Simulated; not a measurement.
LuSb (zincblende), relaxed with r2SCAN. The symmetry is F-43m (No. 216, cubic); conventional cell a = 6.804 Å, 39.37 Å³ an atom. Lu is surrounded by 4 Sb at 2.95 Å; Sb is surrounded by 4 Lu at 2.95 Å.

The axes x, y and z are those of this cell:
```xyz
2
Lattice="0.0000 3.4020 3.4020 3.4020 0.0000 3.4020 3.4020 3.4020 0.0000" Properties=species:S:1:pos:R:3 pbc="T T T"
Lu    0.0000    0.0000    0.0000
Sb    1.7010    1.7010    1.7010
```

Unstrained: PBE gives a direct gap of 1.550 eV at X. r2SCAN gives a direct gap of 1.852 eV at X. The HSE06 gap is direct at X: 2.214 eV. Meshes: PBE 6×6×6, r2SCAN 6×6×6, HSE06 4×4×4. Strains are changes of length per length, and xy shears are angles. After each strain the atoms were relaxed again with r2SCAN within the symmetry that the strain leaves, so tilts or polar shifts that break it weren't tested; points keep the names that they have in the unstrained zone. Under uniaxial strain the other axes carry as much stress as the strained one: the cell is very soft in shear and may be mechanically unstable. (Calculated; spin-unpolarised; the phase may be known or hypothetical.)

(1) One strain changed the r2SCAN stress by xx -0.03, yy -0.03, zz -0.15, xy +0.57 GPa (compression positive) and the gap by -0.212 eV (PBE), -0.222 eV (r2SCAN), -0.237 eV (HSE06). Which kind of strain was it, and roughly how large?

(2) Estimate what epitaxial -1.76 % in the plane normal to [111], free normal strain +2.15 % does to the gap.

(3) Estimate what uniaxial -5.49 % along z, other directions held does to the gap.

## Answers

(1) Xy shear, engineering strain (angle) -5.59 %. The pattern of the stress gives the kind; the size needs the stiffness, so it is an estimate.

(2) PBE: the gap goes from 1.550 to 1.443 eV (-0.107 eV). r2SCAN: the gap goes from 1.852 to 1.742 eV (-0.110 eV). HSE06: the gap goes from 2.214 to 2.095 eV (-0.119 eV). The r2SCAN energy rises by 3.5 meV an atom.

(3) PBE: the gap goes from 1.550 to 1.331 eV (-0.219 eV). r2SCAN: the gap goes from 1.852 to 1.634 eV (-0.218 eV). HSE06: the gap goes from 2.214 to 1.981 eV (-0.233 eV). The r2SCAN energy rises by 17.4 meV an atom.

No spin-orbit coupling is included; it can move band edges with weight on the heavy atoms by tenths of an eV.

The meshes of the hybrids are coarse, so their gaps aren't converged to the digits shown.

Wall-clock times with 2 atoms in the input: PBE single point (4 runs), 2.5 to 4 s each; r2SCAN single point (4 runs), 5.6 to 8.6 s each; HSE06 single point (4 runs), 31 to 77 s each. They ran on 2 to 4 threads (processor not recorded). The times give a sense of scale, and aren't a controlled comparison. The program was a development build.
